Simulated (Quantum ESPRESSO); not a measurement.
# SiC (P6_3mc): a volume series of phonon spectra, part 2 of 10

Which modes of SiC drive its thermal expansion?

Quantum ESPRESSO 7.5; DFT PBE, scalar-relativistic, plane waves, GBRV ultrasoft pseudopotentials.

So far. Step 2 (A first coarse run): The start is under 3.4 GPa at this level and looks like an insulator or semiconductor on this mesh.

## Step 3: Finding the static equilibrium

The vibrations must be taken about the equilibrium of this functional, not about the starting cell, so the structure is relaxed.

File relax.in:

```
&CONTROL
  calculation   = 'vc-relax'
  prefix        = 'x'
  outdir        = './tmp'
  pseudo_dir    = './pseudo'
  tprnfor       = .true.
  tstress       = .true.
  forc_conv_thr = 2.0d-05
  etot_conv_thr = 1.0d-07
  nstep         = 40
/
&SYSTEM
  ibrav       = 0
  nat         = 4
  ntyp        = 2
  ecutwfc     = 45.0
  ecutrho     = 270.0
  occupations = 'fixed'
  nbnd        = 10
/
&ELECTRONS
  conv_thr         = 1.0d-11
  mixing_beta      = 0.7
  electron_maxstep = 100
/
&IONS
/
&CELL
  press_conv_thr = 0.1
/
ATOMIC_SPECIES
 Si     28.0850  Si.upf
 C      12.0110  C.upf
CELL_PARAMETERS angstrom
     3.076000000    0.000000000    0.000000000
    -1.538000000    2.663894142    0.000000000
     0.000000000    0.000000000    5.048000000
ATOMIC_POSITIONS crystal
 Si     0.333333333   0.666666667   0.000000000
 Si     0.666666667   0.333333333   0.500000000
 C      0.333333333   0.666666667   0.385000000
 C      0.666666667   0.333333333   0.885000000
K_POINTS automatic
 12 12 6 0 0 0
```

Launch:

```
> OMP_NUM_THREADS=1 mpirun -n 8 pw.x -nk 8 -in relax.in > relax.out
```

The log of the run:

```text
[banner, memory and clock lines left out]
Program PWSCF v.7.5

     Message from routine setup:
     using ibrav=0 with symmetry is DISCOURAGED, use correct ibrav instead

     G-vector sticks info

     bravais-lattice index     =            0
     lattice parameter (alat)  =       5.8128  a.u.
     unit-cell volume          =     279.1382 (a.u.)^3
     number of atoms/cell      =            4
     number of atomic types    =            2
     number of electrons       =        16.00
     number of Kohn-Sham states=           10
     kinetic-energy cutoff     =      45.0000  Ry
     charge density cutoff     =     270.0000  Ry
     scf convergence threshold =      1.0E-11
     mixing beta               =       0.7000
     number of iterations used =            8  plain     mixing
     energy convergence thresh.=      1.0E-07
     force convergence thresh. =      2.0E-05
     press convergence thresh. =      1.0E-01
     Exchange-correlation= SLA  PW   PBE  PBE
                           (   1   4   3   4   0   0   0)
     nstep                     =           40

     celldm(1)=   5.812798  celldm(2)=   0.000000  celldm(3)=   0.000000
     celldm(4)=   0.000000  celldm(5)=   0.000000  celldm(6)=   0.000000

     crystal axes: (cart. coord. in units of alat)
               a(1) = (   1.000000   0.000000   0.000000 )
               a(2) = (  -0.500000   0.866025   0.000000 )
               a(3) = (   0.000000   0.000000   1.641092 )

     reciprocal axes: (cart. coord. in units 2 pi/alat)
               b(1) = (  1.000000  0.577350 -0.000000 )
               b(2) = (  0.000000  1.154701  0.000000 )
               b(3) = (  0.000000 -0.000000  0.609350 )

     PseudoPot. # 1 for Si read from file:
     ./pseudo/Si.upf
     Pseudo is Ultrasoft + core correction, Zval =  4.0
     Using radial grid of  899 points,  6 beta functions with:
                l(1) =   0
                l(2) =   0
                l(3) =   1
                l(4) =   1
                l(5) =   2
                l(6) =   2
     Q(r) pseudized with  8 coefficients,  rinner =    0.900   0.900   0.900
                                                       0.900   0.900

     PseudoPot. # 2 for C  read from file:
     ./pseudo/C.upf
     Pseudo is Ultrasoft + core correction, Zval =  4.0
     Using radial grid of  721 points,  4 beta functions with:
                l(1) =   0
                l(2) =   0
                l(3) =   1
                l(4) =   1
     Q(r) pseudized with  8 coefficients,  rinner =    1.100   1.100   1.100

     atomic species   valence    mass     pseudopotential
     Si                4.00    28.08500     Si( 1.00)
     C                 4.00    12.01100     C ( 1.00)

     12 Sym. Ops. (no inversion) found ( 6 have fractional translation)

   Cartesian axes

     site n.     atom                  positions (alat units)
         1        Si     tau(   1) = (  -0.0000000   0.5773503   0.0000000  )
         2        Si     tau(   2) = (   0.5000000   0.2886751   0.8205462  )
         3        C      tau(   3) = (  -0.0000000   0.5773503   0.6318205  )
         4        C      tau(   4) = (   0.5000000   0.2886751   1.4523667  )

     number of k points=    76
                       cart. coord. in units 2pi/alat
        k(    1) = (   0.0000000   0.0000000   0.0000000), wk =   0.0023148
        k(    2) = (   0.0000000   0.0000000   0.1015584), wk =   0.0046296
        k(    3) = (   0.0000000   0.0000000   0.2031167), wk =   0.0046296
        k(    4) = (   0.0000000   0.0000000  -0.3046751), wk =   0.0023148
        k(    5) = (   0.0000000   0.0962250   0.0000000), wk =   0.0138889
        k(    6) = (   0.0000000   0.0962250   0.1015584), wk =   0.0277778
        k(    7) = (   0.0000000   0.0962250   0.2031167), wk =   0.0277778
        k(    8) = (   0.0000000   0.0962250  -0.3046751), wk =   0.0138889
        k(    9) = (   0.0000000   0.1924501   0.0000000), wk =   0.0138889
        k(   10) = (   0.0000000   0.1924501   0.1015584), wk =   0.0277778
        k(   11) = (   0.0000000   0.1924501   0.2031167), wk =   0.0277778
        k(   12) = (   0.0000000   0.1924501  -0.3046751), wk =   0.0138889
        k(   13) = (   0.0000000   0.2886751   0.0000000), wk =   0.0138889
        k(   14) = (   0.0000000   0.2886751   0.1015584), wk =   0.0277778
        k(   15) = (   0.0000000   0.2886751   0.2031167), wk =   0.0277778
        k(   16) = (   0.0000000   0.2886751  -0.3046751), wk =   0.0138889
[...]
Dense  grid:    20857 G-vectors     FFT dimensions: (  32,  32,  50)

     Smooth grid:    11417 G-vectors     FFT dimensions: (  25,  25,  48)

     Initial potential from superposition of free atoms

     starting charge      15.9986, renormalised to      16.0000
     Starting wfcs are   16 randomized atomic wfcs

     per-process dynamical memory:    23.8 Mb

     Self-consistent Calculation

     iteration #  1     ecut=    45.00 Ry     beta= 0.70
     Davidson diagonalization with overlap
     ethr =  1.00E-02,  avg # of iterations =  2.8

     total energy              =     -41.92716255 Ry
     estimated scf accuracy    <       0.86837109 Ry

     iteration #  2     ecut=    45.00 Ry     beta= 0.70
     Davidson diagonalization with overlap
     ethr =  5.43E-03,  avg # of iterations =  2.0

     total energy              =     -42.19465824 Ry
     estimated scf accuracy    <       0.26573965 Ry

     iteration #  3     ecut=    45.00 Ry     beta= 0.70
     Davidson diagonalization with overlap
     ethr =  1.66E-03,  avg # of iterations =  2.1

     total energy              =     -42.22835584 Ry
     estimated scf accuracy    <       0.00526861 Ry

     iteration #  4     ecut=    45.00 Ry     beta= 0.70
     Davidson diagonalization with overlap
     ethr =  3.29E-05,  avg # of iterations =  5.9

     total energy              =     -42.23042959 Ry
     estimated scf accuracy    <       0.00305952 Ry

     iteration #  5     ecut=    45.00 Ry     beta= 0.70
     Davidson diagonalization with overlap
     ethr =  1.91E-05,  avg # of iterations =  2.1

     total energy              =     -42.23095029 Ry
     estimated scf accuracy    <       0.00001091 Ry

     iteration #  6     ecut=    45.00 Ry     beta= 0.70
     Davidson diagonalization with overlap
     ethr =  6.82E-08,  avg # of iterations =  5.6

     total energy              =     -42.23096747 Ry
     estimated scf accuracy    <       0.00001333 Ry

     iteration #  7     ecut=    45.00 Ry     beta= 0.70
     Davidson diagonalization with overlap
     ethr =  6.82E-08,  avg # of iterations =  2.0

     total energy              =     -42.23097095 Ry
[...]
k(   75) = (   0.3317373   0.5745859   0.2021408), wk =   0.0092593
        k(   76) = (   0.3317373   0.5745859  -0.3032112), wk =   0.0046296

     Dense  grid:    21327 G-vectors     FFT dimensions: (  32,  32,  54)

     Smooth grid:    11585 G-vectors     FFT dimensions: (  25,  25,  48)

     Initial potential from superposition of free atoms

     starting charge      15.9986, renormalised to      16.0000
     Starting wfcs are   16 randomized atomic wfcs

     per-process dynamical memory:    33.5 Mb

     Self-consistent Calculation

[...]
c_bands:  1 eigenvalues not converged
[...]
total energy              =     -42.23409351 Ry
[...]
iteration #  8     ecut=    45.00 Ry     beta= 0.70
     Davidson diagonalization with overlap
     ethr =  4.41E-08,  avg # of iterations =  2.6

     total energy              =     -42.23409661 Ry
     estimated scf accuracy    <       0.00000007 Ry

     iteration #  9     ecut=    45.00 Ry     beta= 0.70
     Davidson diagonalization with overlap
     ethr =  4.59E-10,  avg # of iterations =  3.7

     total energy              =     -42.23409664 Ry
     estimated scf accuracy    <       0.00000005 Ry

     iteration # 10     ecut=    45.00 Ry     beta= 0.70
     Davidson diagonalization with overlap
     ethr =  3.12E-10,  avg # of iterations =  2.8

     total energy              =     -42.23409666 Ry
     estimated scf accuracy    <       0.00000005 Ry

     iteration # 11     ecut=    45.00 Ry     beta= 0.70
     Davidson diagonalization with overlap
     ethr =  3.12E-10,  avg # of iterations =  2.0

     total energy              =     -42.23409666 Ry
     estimated scf accuracy    <          2.6E-10 Ry

     iteration # 12     ecut=    45.00 Ry     beta= 0.70
     Davidson diagonalization with overlap
     ethr =  1.63E-12,  avg # of iterations =  4.1

     total energy              =     -42.23409666 Ry
     estimated scf accuracy    <          4.6E-10 Ry

     iteration # 13     ecut=    45.00 Ry     beta= 0.70
     Davidson diagonalization with overlap
     ethr =  1.63E-12,  avg # of iterations =  2.0

     total energy              =     -42.23409666 Ry
     estimated scf accuracy    <          1.3E-11 Ry

     iteration # 14     ecut=    45.00 Ry     beta= 0.70
     Davidson diagonalization with overlap
     ethr =  1.00E-13,  avg # of iterations =  2.0

     total energy              =     -42.23409666 Ry
     estimated scf accuracy    <          3.5E-12 Ry

     iteration # 15     ecut=    45.00 Ry     beta= 0.70
     Davidson diagonalization with overlap
     ethr =  1.00E-13,  avg # of iterations =  1.0

     End of self-consistent calculation

[...]
k =-0.0000-0.0000 0.1011 (  1449 PWs)   bands (ev):

[...]
k =-0.0000-0.0000 0.2021 (  1460 PWs)   bands (ev):

[...]
k =-0.0000 0.1915-0.0000 (  1433 PWs)   bands (ev):

[...]
k =-0.0000 0.1915 0.1011 (  1434 PWs)   bands (ev):

[...]
k =-0.0000 0.1915 0.2021 (  1444 PWs)   bands (ev):

[...]
k =-0.0000 0.1915-0.3032 (  1452 PWs)   bands (ev):

[...]
k =-0.0000 0.2873-0.0000 (  1441 PWs)   bands (ev):

[...]
k =-0.0000 0.2873 0.1011 (  1440 PWs)   bands (ev):

[...]
k =-0.0000 0.2873 0.2021 (  1442 PWs)   bands (ev):

[...]
k =-0.0000 0.2873-0.3032 (  1440 PWs)   bands (ev):

[...]
k =-0.0000 0.3831-0.0000 (  1451 PWs)   bands (ev):

[...]
k =-0.0000 0.3831 0.1011 (  1447 PWs)   bands (ev):

[...]
k =-0.0000 0.3831 0.2021 (  1442 PWs)   bands (ev):

[...]
k =-0.0000 0.3831-0.3032 (  1442 PWs)   bands (ev):

[...]
k =-0.0000 0.4788-0.0000 (  1436 PWs)   bands (ev):

[...]
k =-0.0000 0.4788 0.1011 (  1445 PWs)   bands (ev):

[...]
k =-0.0000 0.4788 0.2021 (  1448 PWs)   bands (ev):

[...]
k =-0.0000 0.4788-0.3032 (  1446 PWs)   bands (ev):

[...]
k = 0.0000-0.5746 0.0000 (  1440 PWs)   bands (ev):

[...]
k = 0.0000-0.5746 0.1011 (  1436 PWs)   bands (ev):

[...]
k = 0.0000-0.5746 0.2021 (  1442 PWs)   bands (ev):

[...]
k = 0.0000-0.5746-0.3032 (  1448 PWs)   bands (ev):

[...]
k = 0.1659 0.5746-0.0000 (  1450 PWs)   bands (ev):

[...]
k = 0.1659 0.5746 0.1011 (  1445 PWs)   bands (ev):

[...]
k = 0.1659 0.5746 0.2021 (  1443 PWs)   bands (ev):

[...]
k = 0.1659 0.5746-0.3032 (  1448 PWs)   bands (ev):

[...]
k = 0.2488 0.4309-0.0000 (  1438 PWs)   bands (ev):

[...]
k = 0.2488 0.4309 0.1011 (  1440 PWs)   bands (ev):

[...]
k = 0.2488 0.4309 0.2021 (  1442 PWs)   bands (ev):

[...]
k = 0.2488 0.4309-0.3032 (  1434 PWs)   bands (ev):

[...]
k = 0.2488 0.5267-0.0000 (  1440 PWs)   bands (ev):

    -2.2502  -1.1248   2.4504   3.1730   3.8035   4.7613   6.0516   6.0835
    12.0579  16.4356

          k = 0.2488 0.5267 0.1011 (  1441 PWs)   bands (ev):

    -2.1522  -1.1314   2.0938   2.9736   3.5655   5.4329   5.7559   6.6595
    12.5731  16.2143

          k = 0.2488 0.5267 0.2021 (  1440 PWs)   bands (ev):

    -1.8800  -1.2297   1.6793   2.3026   3.7773   5.0337   6.6951   7.5211
    13.6609  14.8962

          k = 0.2488 0.5267-0.3032 (  1436 PWs)   bands (ev):

    -1.5167  -1.5167   1.7620   1.7620   4.3246   4.3246   7.6136   7.6136
    14.1788  14.1788

          k = 0.3317 0.5746-0.0000 (  1440 PWs)   bands (ev):

    -1.5791  -1.5791   2.7802   3.1827   3.1827   5.4319   5.4319   5.6469
    11.7390  17.5461

          k = 0.3317 0.5746 0.1011 (  1437 PWs)   bands (ev):

    -1.5157  -1.5157   2.6955   2.6955   2.9061   5.3168   6.0829   6.0829
    12.3121  16.8065

          k = 0.3317 0.5746 0.2021 (  1437 PWs)   bands (ev):

    -1.3722  -1.3722   2.0126   2.0126   3.2764   4.6019   7.1623   7.1623
    13.7178  15.1662

          k = 0.3317 0.5746-0.3032 (  1440 PWs)   bands (ev):

    -1.2892  -1.2892   1.7264   1.7264   3.8645   3.8645   7.7010   7.7010
    14.4387  14.4387

     highest occupied, lowest unoccupied level (ev):     9.4284   11.7390

!    total energy              =     -42.23409666 Ry
     estimated scf accuracy    <          1.6E-13 Ry

     The total energy is the sum of the following terms:
     one-electron contribution =      10.82069745 Ry
     hartree contribution      =       4.75747744 Ry
     xc contribution           =     -16.20415994 Ry
     ewald contribution        =     -41.60811161 Ry

     convergence has been achieved in  15 iterations

     Forces acting on atoms (cartesian axes, Ry/au):

     atom    1 type  1   force =     0.00000000   -0.00000000   -0.00001089
     atom    2 type  1   force =     0.00000000    0.00000000   -0.00001089
     atom    3 type  2   force =     0.00000000    0.00000000    0.00001089
     atom    4 type  2   force =    -0.00000000   -0.00000000    0.00001089

     Total force =     0.000022     Total SCF correction =     0.000000

     Computing stress (Cartesian axis) and pressure

          total   stress  (Ry/bohr**3)                   (kbar)     P=        0.06
   0.00000036   0.00000000  -0.00000000            0.05        0.00       -0.00
   0.00000000   0.00000036  -0.00000000            0.00        0.05       -0.00
  -0.00000000  -0.00000000   0.00000052           -0.00       -0.00        0.08

     XML data file, charge density, pseudopotentials, collected wavefunctions
```

It took 17 s on 8 MPI ranks of Arm Neoverse V2, shared host; 2.3 min of CPU time.

The steps of the relaxation:

| step | energy less that of the first step (eV) | largest force (eV/Å) | volume (Å³) |
| --- | --- | --- | --- |
| 1 | 0.0000 | 0.7535 | 41.36 |
| 2 | -0.0369 | 0.1873 | 42.10 |
| 3 | -0.0414 | 0.0377 | 42.01 |
| 4 | -0.0421 | 0.0022 | 41.97 |
| 5 | -0.0421 | 0.0001 | 41.96 |
| 6 | -0.0425 | 0.0003 | 41.96 |

| conventional cell, symmetrised | before | after | change |
| --- | --- | --- | --- |
| a (Å) | 3.076 | 3.091 | +0.5 % |
| b (Å) | 3.076 | 3.091 | +0.5 % |
| c (Å) | 5.048 | 5.072 | +0.5 % |
| volume (Å³/atom) | 10.34 | 10.49 | +1.5 % |

The atoms that moved most (Å, as changes of fractional coordinates times the final cell):

| atom | dx | dy | dz | length |
| --- | --- | --- | --- | --- |
| C3 | 0.000 | 0.000 | -0.023 | 0.023 |
| Si1 | 0.000 | 0.000 | 0.023 | 0.023 |
| Si2 | 0.000 | 0.000 | 0.023 | 0.023 |
| C4 | 0.000 | 0.000 | -0.023 | 0.023 |

Numbers from this step:

* volume per atom: 10.49 Å³
* pressure: 0.006000 GPa
* gap on the k-mesh: 2.311 eV

After the last step pw.x solved the final cell once more on a basis chosen for it, which moves the energy without moving the atoms.

[end of part 2 of 10]

[Logs are printed without paths, hosts, clocks, repeated set-up lines and the standing remarks that a program may print on its own settings, such as how far it seeks lower states.]

[Hosts, paths, dates, database ids (printed as entryN), source tags and the programs' standing remarks are cut or masked in the printed files.]

[A step with changed settings may run another functional than the one named; its input shows which.]

[Of the runs on displaced cells, only some may be shown.]
